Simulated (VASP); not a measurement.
## CsI (strained rocksalt): one PBE single-point calculation in two programs

```
CELL_PARAMETERS angstrom
0.00000 4.03687 4.03687
4.03687 0.00000 4.03687
4.03687 4.03687 0.00000
ATOMIC_POSITIONS crystal
Cs 0.00000 0.00000 0.00000
I 0.50000 0.50000 0.50000
```

Datasets and cutoffs are each program's own. VASP's cell holds 16 valence electrons and the unnamed code's 26. The unnamed code's stress includes a Pulay correction; VASP's doesn't.

Cutoffs: 520 eV in VASP, 420 eV in the unnamed code. k meshes: 6×6×6 and 6×6×6.

```tsv
	VASP	unnamed code
gap between bands v and c	3.70 eV	3.71 eV
least direct gap	3.70 eV	3.71 eV
pressure	-0.5 GPa	-0.5 GPa
```

Band v is the last that the valence electrons fill when counted band by band, and c is the next. Levels in eV from the top of v, the unnamed code:

```
point    v−1      v     c   c+1
    Γ   0.00   0.00  3.71  5.66
    X  -0.10  -0.10  4.58  5.58
    K  -0.25  -0.18  5.11  6.35
    L  -0.25  -0.25  5.67  6.09
    W  -0.21  -0.21  5.64  5.64
```

VASP:

```csv
point,v−1,v,c,c+1
Γ,0.00,0.00,3.70,5.65
X,-0.10,-0.10,4.57,5.58
K,-0.25,-0.18,5.11,6.34
L,-0.25,-0.25,5.67,6.08
W,-0.21,-0.21,5.64,5.64
```

Cost: the PBE single point behind this (2 atoms in its input) took 41 s (wall time) on one MPI rank of Intel Xeon Platinum 8488C. Launch command: `mpirun -np 1 vasp_std`. The host was shared with other jobs.
